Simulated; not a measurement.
An input:

```yaml
crystal:
  lattice:
    - [2.7485346199, 0.0, 0.0]
    - [0.0, 2.7485346199, 0.0]
    - [0.0, 0.0, 2.7485346199]
  atoms:
    - { symbol: Ge, position: [0.0, 0.0, 0.0] }
hamiltonian:
  xc: lda
  pseudopotentials:
    kind: paw
    paw:
      Ge: "pseudopotentials/Ge.paw"
basis:
  ecutwfc: 420
  fft_grid_basis: typed
kpoints:
  mp_grid: { grid: [13, 13, 13], shift: [0, 0, 0] }
magnetization:
  spin_polarized: false
scf:
  occupations: { method: fermi_dirac, width: 0.1 }
  lower_state_search: "off"
output:
  stress: true
```

Output

```
Warning: the record states the generating functional pbe (its physics header spells it `PBE`), which answers neither for hamiltonian.xc's functional nor for the lda family's — results may be inconsistent (PPs are generated against a specific XC)
Engine: dft, aarch64-unknown-linux-gnu
Pseudopotentials: kind: paw
Pseudopotential: Ge, paw, valence charge 14, recommended cutoff 420 eV (normal) 
Functional definition: SPW92
  exchange = slater_x
  correlation = pw_c
Crystal: 1 atoms, lattice volume = 20.764 Å³
Basis set: ecut = 420 eV, 437 PW (Γ)
Bands: 11, of which v1, the nominal top of the filled ones, is band 7 counted from 1 (6 counted from 0)
Symmetry: 48 space group operations
Space group: Pm-3m (ITA 221), of the structure as read, at distance tolerance 2.7e-5 Å
k-points: 84 of 2197
Non-local potential: Ge, projectors of the file, l = 0: 2, l = 1: 2, l = 2: 3, l = 3: 1
PAW form: soft (Blöchl's): semilocal exchange-correlation on the pseudo side does not see the compensation charge
PAW frozen core: Ge, regenerated for the run's functional, and the local potential with it (the file was generated under x = pbe(κ = 0.804, μ = 0.2195149727645171), c = pbe(β = 0.06672455060314922))
PAW one-centre angular grid: Ge, 590 points (default); XC on 64 Gauss nodes
Initial density: superposition of atomic densities (neutral atoms: chi_scale 0, normalization atom), corrected by the library's trained network
Initial wavefunctions: pseudopotential atomic-orbital guess
Functional: x = slater, c = lda
SCF iter   1: F=—  HF=-4215.480686 eV  |F-HF|=—  |Δ(HF+E_count)|=         —  Δρ=5.17e-3  dr2=2.60e-3  ethr=1.77e-3  ⟨swp⟩=5.2  Hψ=5343  notcnv=0
SCF iter   2: F=—  HF=-4215.479673 eV  |F-HF|=—  |Δ(HF+E_count)|=   1.01e-3  Δρ=2.98e-3  dr2=1.06e-3  ethr=1.86e-5  ⟨swp⟩=1.0  Hψ=1597  notcnv=0
SCF iter   3: F=—  HF=-4215.479300 eV  |F-HF|=—  |Δ(HF+E_count)|=   3.73e-4  Δρ=2.67e-4  dr2=5.53e-6  ethr=7.55e-6  ⟨swp⟩=2.0  Hψ=1072  notcnv=0
SCF iter   4: F=—  HF=-4215.479292 eV  |F-HF|=—  |Δ(HF+E_count)|=   8.31e-6  Δρ=1.13e-4  dr2=1.26e-6  ethr=3.95e-8  ⟨swp⟩=2.0  Hψ=1502  notcnv=0
iter 5 did not close the SCF: its close was put off for the readings that it lacked (scf_convergence_deferred on its scf_iter line)
SCF iter   5: F=-4215.479290 eV  HF=-4215.479290 eV  |F-HF|=6.83e-8  |Δ(HF+E_count)|=   1.51e-6  Δρ=1.96e-5  dr2=3.80e-8  ethr=8.98e-9  ⟨swp⟩=2.0  Hψ=1502  notcnv=0
SCF iter   6: F=-4215.479290 eV  HF=-4215.479290 eV  |F-HF|=4.52e-8  |Δ(HF+E_count)|=   8.00e-9  Δρ=1.43e-5  dr2=2.03e-8  ethr=2.71e-10  ⟨swp⟩=2.0  Hψ=2758  notcnv=0
SCF 1 converged in 6 iterations: F = -4215.479290 eV  dr2 = 2.03e-8
SCF converged after 6 iterations
Free energy (F): -4215.479290 eV
Harris-Foulkes:  -4215.479290 eV  (|F-HF|=4.52e-8)
Internal energy: -4215.464260 eV  (E = F + TS)
E sigma→0 (E₀):  -4215.471775 eV
Entropy (-TS):   -0.015030 eV (-15.030 meV/atom)
Fermi energy:    9.128899 eV
--- Per-component energies (eV) ---
  E_band       = -138.649536
  E_kinetic    = 110.427091
  E_local      = -2261.684974  (includes V_loc(G=0)·N_el)
  E_nonlocal   = 418.975167
  E_hartree    = 985.305184
  E_xc         = -74.877165
  E_vxc        = -64.633352  (∫ρ·V_xc dr)
  E_paw        = -1938.779904  (= ΣΔE_a)
  E_vpaw       = -312.352830  (= ΣTr[D̂ρ^β])
  E_aug_tail   = 0.000306  (compensation charges beyond the density's cutoff)
  E_ewald      = -1456.738292
  E_core_change = 1.908326  (= ΣΔE_core)
  E_smearing   = -0.015030  (= −TS)
  E_closure    = 0.000000  (closes the sum)
  Σ components = -4215.479290   (vs F -4215.479290, Δ=0.00e0)
--- Stress (GPa, compression-positive) ---
       -7.222112       0.000000       0.000000
        0.000000      -7.222112       0.000000
        0.000000       0.000000      -7.222112
  P = ⅓ Tr σ = -7.2221 GPa (-72.221 kbar)
```

Command:

```sh
dft run input.yaml --threads 2 --pin off --max-ram 5120MiB --backend cpu --events-out ev --progress --plain --runs-dir out
```

On 2 threads of Arm Neoverse V1 (shared host) this took about 0.91 s of wall time and 1.3 s of CPU time.
